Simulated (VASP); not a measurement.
Write the native input for VASP 6.6.1 that does the following.

```yaml
Task: single point
Functional: PBE
Potentials_or_basis: VASP PAW PBE potentials, release 64 (Ni, N, C, S)
Cutoff: 520 eV
k_mesh: 8 × 8 × 4
Occupations: tetrahedron
Spin: no spin polarisation
Dipole_correction: no
Further_INCAR_settings: ALGO = Fast; EDIFF = 1e-06; NBANDS = 29
```

The structure of NiC2S2N2 lies in POSCAR:

```
NiC2S2N2
1.0
    0.0000000000      3.7137230000      0.0000000000
    5.3131150000     -1.8568610000      0.0000000000
    1.7400530000      0.0000000000     -5.8969370000
Ni N C S
1 2 2 2
Direct
    0.0000000000      0.0000000000      0.0000000000
    0.8620100000      0.7240200000      0.8294400000
    0.1379900000      0.2759800000      0.1705600000
    0.7618000000      0.5236000000      0.7829000000
    0.2382000000      0.4764000000      0.2171000000
    0.6218000000      0.2436000000      0.7390000000
    0.3782000000      0.7564000000      0.2610000000
```

The cell was built by a generator and needn't be a form met in nature.

One way to write it, as run:

INCAR

```
PREC = Accurate
ENCUT = 520
EDIFF = 1E-6
ISMEAR = -5
SIGMA = 0.1
LREAL = F
LASPH = T
NELM = 100
ALGO = Fast
ISIF = 2
LWAVE = F
LCHARG = F
GGA = PE
NBANDS = 29
```

KPOINTS

```
Automatic mesh
0
Gamma
  8 8 4
```

Potentials or basis: VASP PAW PBE potentials, release 64 (Ni, N, C, S).

The run is started by

```bash
$ cat potpaw_PBE.64/Ni/POTCAR potpaw_PBE.64/N/POTCAR potpaw_PBE.64/C/POTCAR potpaw_PBE.64/S/POTCAR > POTCAR
$ mpirun -np 1 vasp_std > vasp.out
```

Results of the run:

* Pressure: 0.4 GPa
* Largest force: 2.158 eV/Å
* Band gap on the k mesh: none (metal or under the smearing width)

Caveat: the standard files for N, O and F lose accuracy on very short bonds; the run has no spin polarisation; forces of over 1 eV/Å show positions far from the minimum, so gaps and moduli don't describe the material at rest; tetrahedron occupations give inexact forces and stress in metals.

Run time: 3.2 min on 1 thread of Intel(R) Xeon(R) 6975P-C (Granite Rapids) (shared host), peak memory 0.41 GiB.
